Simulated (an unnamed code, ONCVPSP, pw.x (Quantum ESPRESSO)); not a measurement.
**Equation-of-state test of one ONCV potential (hydrogen (H))**

```json
{
 "Element": "hydrogen (H)",
 "Generator": "ONCVPSP 4.0.1.1 (patched build)",
 "Type": "optimised norm-conserving Vanderbilt (ONCV)",
 "Functional": "PBEsol",
 "Relativity": "scalar-relativistic",
 "Frozen core": "none",
 "Valence charge": "1",
 "Reference configuration": "1s1",
 "Partial waves": "1s: rc 0.75 bohr, ncon 3, nbas 6, qcut 7.7 1/bohr, 1 projector; p scattering state at 0.03 Ha: rc 0.80 bohr, ncon 4, nbas 9, qcut 10.7 1/bohr, 1 projector",
 "Local potential": "polynomial inside 0.65 bohr (lpopt 5, dvloc0 0 Ha)",
 "Core correction": "none"
}
```

Atomic tests: cutoffs needed: 22 Ha and 54 Ha (the cutoffs (Ha) at which the residual kinetic energy of the hardest occupied pseudo-wave falls to 1 and 0.1 mHa per electron); ghost test: no bound ghost flagged; no localised positive-energy state flagged.

Crystal test: sc H in pw.x 7.5, no spin, 18³ k-points, Fermi–Dirac smearing 0.01 Ry, cutoffs 125/500 Ry. The reference is all-electron LAPW (unnamed code) with the same functional, mesh and smearing; V0 and B0 come from Birch–Murnaghan fits to the pressures at five volumes. Errors are pseudo minus all-electron; Δ is the rms difference of the E(V) curves that follow from these fits, minima aligned, over ±6 % about the mean V0. Mesh and smearing are coarse, so the numbers serve the comparison and aren't converged zero-temperature values; the lattice is a test structure that the element need not adopt.

```tsv
V (Å³/atom)	P all-electron (GPa)	P pseudo (GPa)
2.843	7.51	6.70
2.918	4.24	3.47
2.993	1.30	0.57
3.068	-1.34	-2.05
3.143	-3.73	-4.40
```

All-electron: a0 = 1.447 Å (V0 = 3.03 Å³/atom), B0 = 107.4 GPa.

Pseudopotential: mean pressure error (GPa): -0.74; a0 (Å): 1.444; a0 error (%): -0.22; B0 error (%): +0.9; Δ (meV/atom): 0.5.

Q: At the middle volume, how do free energy and pressure move when the wave cutoff is lowered (ecutrho kept at four times it)?

A:

```tsv
cutoff (Ry)	shift of F (meV/atom)	shift of P (GPa)
56	+7.7	-1.37
75	+1.0	-0.02
100	+0.6	+0.13
```

The run at the middle volume (220 k-points, 5 iterations) took about 5.2 s on one core of a shared host (Neoverse-N1, 64 threads, 124 GiB, load 54).
